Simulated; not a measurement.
## Mg$_{5}$ZnTe$_{6}$ (P-31m)

Method: DFT PBE, scalar-relativistic, plane waves, PAW.

Settings: cutoff 420 eV, Γ-centred mesh 6×6×6 on the computed 12-atom cell, Gaussian smearing of 0.10 eV; no spin polarisation.

The structure is relaxed at this level of theory with its symmetry kept, and needn't be the ground state of this composition.

```cif
data_structure
_symmetry_space_group_name_H-M 'P-31m'
_symmetry_Int_Tables_number 162
_cell_length_a 7.3088
_cell_length_b 7.3088
_cell_length_c 6.8277
_cell_angle_alpha 90.000
_cell_angle_beta 90.000
_cell_angle_gamma 120.000
_cell_volume 315.87
loop_
_atom_site_label
_atom_site_type_symbol
_atom_site_symmetry_multiplicity
_atom_site_Wyckoff_symbol
_atom_site_fract_x
_atom_site_fract_y
_atom_site_fract_z
_atom_site_occupancy
Mg1 Mg 1 b 0.00000 0.00000 0.50000 1
Mg2 Mg 2 d 0.66667 0.33333 0.50000 1
Mg3 Mg 2 c 0.66667 0.33333 0.00000 1
Zn1 Zn 1 a 0.00000 0.00000 0.00000 1
Te1 Te 6 k 0.00000 0.32989 0.24691 1
```

- Space group: P-31m (No. 162)
- Volume per atom: 177.6 bohr³
- Formation energy from the elements' standard states (uncorrected): -0.709 eV/atom
- Kohn–Sham band gap: zero, with almost no states at the Fermi level
- Density of states at the Fermi level: 0.0 states/eV per cell
- Orbital (Löwdin) character within 0.5 eV of the Fermi level: Te 5p 93 %

Spin-orbit coupling is left out, which matters for the bands of heavy elements.

Another cell of Mg5ZnTe6 relaxed alike, in C2, lies 21 meV/atom lower, so this cell isn't the stable form at this level.

The cell was found from a structure generator's guess, not taken from experiment. Löwdin shares on free-atom orbitals overweight diffuse shells.

Wall time of the runs with 12 atoms in the input, where recorded: PBE single point, 4.5 min; PBE cell relaxation (2 runs), 2 to 8.8 min each. They ran on one thread of Arm Neoverse V2. Launch command: `dft run input.yaml --threads 1 --pin off --max-ram 2560MiB --backend cpu --events-out ev --progress --plain --runs-dir out`. The times give a sense of scale, and aren't a controlled comparison. The hosts were shared, so the times are rough. The program was a development build.
